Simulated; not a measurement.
# Equation of state of copper, omega (AlB2-type)

All numbers below come from DFT, PBE, plane waves (420 eV) with PAW, scalar-relativistic.

The cell is scaled uniformly from the relaxed one, with fractional coordinates and shape fixed. Energies are extrapolated to zero smearing, pressures are those at the given smearing. Magnetic state: spin not included.

```csv
V (Å³/atom),E − E₀ (meV/atom),P (GPa)
10.719,94.4,23.66
11.206,38.2,13.79
11.694,8.7,6.05
12.181,0.0,-0.03
12.668,7.7,-4.80
13.155,28.3,-8.53
13.643,59.0,-11.44
```

(1) Fit a third-order Birch-Murnaghan equation.

## Answers

(1) V₀ = 12.18 Å³/atom, B₀ = 134 GPa, B₀′ = 5.1.

Cost: 7 timed runs behind this (PBE equation of state; inputs of 3 atoms) needed 9.8 to 15 s of wall time each (median 13 s), on one thread (processor not recorded). The program was a development build.
